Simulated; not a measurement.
# ZnF2: a single-point run

Wanted: a converged single-point run for ZnF2, and a check of what comes out. The structure is shown as the input types it. The cell is built on a prototype (fluorite) and needn't be the phase found in nature.

Computed with an electronic-structure code (density functional or hybrid calculation with the settings of its input, plane waves (as first typed), unless a step's input says otherwise).

3 further runs of the same task are left out: 3 that didn't finish.

### Step 1. The system as given

It takes space group Fm-3m (No. 225, cubic). Conventional cell: a = 4.985 Å, b = 4.985 Å, c = 4.985 Å, α = 90.00°, β = 90.00°, γ = 90.00°. Around Zn (site symmetry m-3m) lie 8 F at 2.16 Å. Around F (site symmetry -43m) lie 4 Zn at 2.16 Å.

As a file:

```
Zn F
1.0
     0.00000    2.49265    2.49265
     2.49265    0.00000    2.49265
     2.49265    2.49265    0.00000
Zn F
1 2
Direct
  0.00000 0.00000 0.00000
  0.25000 0.25000 0.25000
  0.75000 0.75000 0.75000
```

### Step 2. The run

The input, input.yaml:

```yaml
crystal:
  lattice:
    - [0.0, 2.4926535286, 2.4926535286]
    - [2.4926535286, 0.0, 2.4926535286]
    - [2.4926535286, 2.4926535286, 0.0]
  atoms:
    - { symbol: Zn, position: [0.0, 0.0, 0.0] }
    - { symbol: F, position: [0.25, 0.25, 0.25] }
    - { symbol: F, position: [0.75, 0.75, 0.75] }
kpoints:
  mp_grid: { grid: [6, 6, 6] }
hamiltonian:
  xc: pbe
scf:
  occupations: { method: fixed }
  n_extra_bands: 4
  max_iter: 96
output:
  forces: true
  stress: true
  eigenvalues: true
basis:
  ecutrho_ratio: 1
```

On the command line:

```
dft run input.yaml --threads 4 --pin off --max-ram 3686MiB --backend cpu --events-out ev --progress --plain --runs-dir out
```

What happens when this is run?

This run ends as converged, with warnings (cutoff below recommended). It gives a pressure of 28 GPa, which is large; a structure far from rest gives such values too, whatever the setting.

Look at the input: basis.ecutrho_ratio is 1. The density cutoff must be at least four times the energy cutoff of the waves.

To check: delete basis.ecutrho_ratio (the default then holds).

Timing: of two timed runs behind this (inputs of 3 atoms), the shorter needed 0.6 s of wall time and the longer 0.61 s, on 4 threads of Intel Xeon Platinum 8259CL (Skylake/Cascade Lake). Of these: PBE single point, 0.6 s. The hosts were shared, and the program was a development build.
